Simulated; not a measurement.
Level of theory: DFT PBE, scalar-relativistic, plane waves, PAW. Settings: cutoff 420 eV, Γ-centred meshes spaced at most about 0.3 Å⁻¹, and about 0.25 Å⁻¹ or finer for metals (2π included), Gaussian smearing. No spin polarisation.

Temperature and zero-point effects are left out.

**Question.** Order these relaxed structures of Si₃F by energy, lowest first, with the energy over the lowest of them.
1.

```xyz
4
Lattice="4.5984 0.0000 0.0000 0.0000 4.5984 0.0000 0.0000 0.0000 2.6577" Properties=species:S:1:pos:R:3 pbc="T T T"
Si    0.0000    2.2992    0.0000
Si    2.2992    0.0000    0.0000
Si    0.0000    0.0000    1.3288
F     2.2992    2.2992    1.3288
```

2.

```xyz
8
Lattice="5.1501 0.0000 0.0000 -2.5750 4.4601 0.0000 0.0000 0.0000 4.8751" Properties=species:S:1:pos:R:3 pbc="T T T"
Si    1.1054    1.9146    1.2188
Si   -1.1054    1.9146    3.6564
Si    2.9393    0.0000    1.2188
Si    1.4696    2.5455    3.6564
Si   -1.4696    2.5455    1.2188
Si    2.2108    0.0000    3.6564
F     0.0000    0.0000    0.0000
F     0.0000    0.0000    2.4376
```

**Answer.** 1 (0 meV/atom), 2 (13 meV/atom). Forms: cell 1 P4/mmm; cell 2 P6_3/mcm. Counting Si atoms around F (those within 1.25 times the shortest such distance or 1.15 times the sum of covalent radii, 1.27 where that leaves under three; a plus sign parts nearer from farther groups; the shortest distance is added where it exceeds 1.18 times the sum of covalent radii): cell 1 has F 8+4 from 2.7 Å; cell 2 has F 6 from 2.5 Å. Cell 2 holds Si–Si bonds in all directions (shortest 2.54 Å); in cell 1 the shortest Si–Si distance is 2.66 Å, near bonding range too. Both come from invented guesses. The lowest form computed isn't among them: it has the BiF3 (D0_3) type, space group Fm-3m (No. 225), 13.4 Å³/atom and lies 176 meV/atom below the best shown.

For metals, differences of a few meV/atom aren't resolved. In P4/mmm an odd number of electrons in the primitive cell allows no gap without spin; a larger cell or a magnetic state could open one. Cells relaxed within their symmetry can be saddle points. Some types were kept out of the candidates beforehand, so the set may lack a known form.
